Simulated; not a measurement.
Theory: DFT PBE, scalar-relativistic, plane waves, PAW. Settings: cutoff 420 eV, Γ-centred meshes spaced at most about 0.3 Å⁻¹, and about 0.25 Å⁻¹ or finer for metals (2π included), Gaussian smearing. No spin polarisation.

Each guess is relaxed in cell and atoms at zero pressure, on a coarse mesh first where it starts far from rest and then on a converged one. The steps can't lower the symmetry of the start, but it can rise. Energies are static (0 K, no zero-point motion).

Two unrelaxed guesses for B₃Rh:

Guess 1.

Space group P-6m2 (No. 187). a = 2.409 Å, b = 2.409 Å, c = 7.607 Å, α = 90.00°, β = 90.00°, γ = 120.00°
| atom | site | symmetry | x | y | z |
| --- | --- | --- | --- | --- | --- |
| B | 1e | -6m2 | 0.6667 | 0.3333 | 0.0000 |
| B | 2h | 3m. | 0.3333 | 0.6667 | 0.7605 |
| Rh | 1f | -6m2 | 0.6667 | 0.3333 | 0.5000 |

Guess 2.

Space group Fm-3m (No. 225). a = 5.216 Å, b = 5.216 Å, c = 5.216 Å, α = 90.00°, β = 90.00°, γ = 90.00°
```csv
atom,site,symmetry,x,y,z
B,8c,-43m,0.2500,0.7500,0.7500
B,4b,m-3m,0.5000,0.0000,0.0000
Rh,4a,m-3m,0.0000,0.0000,0.0000
```

Question: Do they relax into the same structure? If not, which is lower?

Answer: No. Guess 1 ends lower, by 1.26 eV/atom. Guess 1: P-6m2 at 9.6 Å³/atom → P-6m2 at 8.4 Å³/atom; Guess 2: Fm-3m at 8.9 Å³/atom → Fm-3m (BiF3 (D0_3) type) at 8.5 Å³/atom. Counting B atoms around Rh (those within 1.25 times the shortest such distance or 1.15 times the sum of covalent radii; a plus sign parts nearer from farther groups), the end of guess 1 has Rh 8 and the end of guess 2 has Rh 8+6. The end of guess 1 holds B–B nets (shortest 1.59 Å); in the end of guess 2 the shortest B–B distance is 2.22 Å, near bonding range too. End of guess 1. Conventional cell: a = 2.908 Å, c = 4.597 Å. B on a site of symmetry -6m2 has 6 B at 1.86 Å and 2 Rh at 2.30 Å; around B on a site of symmetry 3m lie 1 B at 1.59 Å, 3 B at 1.86 Å and 3 Rh at 2.25 Å; Rh is surrounded by 8 B at 2.25–2.30 Å. End of guess 2. Conventional cell: a = 5.134 Å. Around B on a site of symmetry -43m lie 4 B at 2.22 Å, 4 Rh at 2.22 Å and 6 B at 2.57 Å; B on a site of symmetry m-3m is surrounded by 8 B at 2.22 Å and 6 Rh at 2.57 Å; Rh is surrounded by 8 B at 2.22 Å and 6 B at 2.57 Å.

Ends held by symmetry can be saddle points.
